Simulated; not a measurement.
# Al$_{4}$Ni$_{3}$Pd: zone-centre modes

Computed with DFT PBE, scalar-relativistic, plane waves, PAW. Settings: 420 eV plane-wave cutoff, Γ-centred 12×12×4 mesh, Fermi-Dirac smearing of 0.15 eV. No spin polarisation. Phonons by linear response, acoustic sum rule imposed.

Equilibrium structure at this level:
```
Al Ni Pd
1.0
     2.92387    0.00000    0.00000
     0.00000    2.92387    0.00000
     0.00000    0.00000   11.92427
Al Ni Pd
4 3 1
Direct
  0.00000 0.00000 0.85963
  0.00000 0.00000 0.14037
  0.00000 0.00000 0.37985
  0.00000 0.00000 0.62015
  0.50000 0.50000 0.26026
  0.50000 0.50000 0.50000
  0.50000 0.50000 0.73974
  0.50000 0.50000 0.00000
```

It was reached by relaxing an invented guess, and it needn't be the stable form of this composition. In a metal, frequencies depend on the k mesh and the smearing, soft modes most.

Optical modes at Γ:
```csv
frequency (cm⁻¹),degeneracy
89,2
107,2
116,1
136,1
146,2
188,1
246,2
246,2
269,2
272,1
280,2
306,1
317,1
353,1
```

All 21 optical modes at Γ are real: no displacement of atoms at fixed cell lowers the energy to second order. Strains and modes at other wave vectors aren't tested by this run.

The PBE phonon run behind this needed 26 min on one thread of Intel Xeon Platinum 8488C (Sapphire Rapids), with a peak memory of 2 GiB. Command: `dft run input.yaml --threads 1 --pin off --max-ram 2560MiB --backend cpu --events-out ev --progress --plain --runs-dir out`. The host was shared, so the time is rough. The program was a development build.
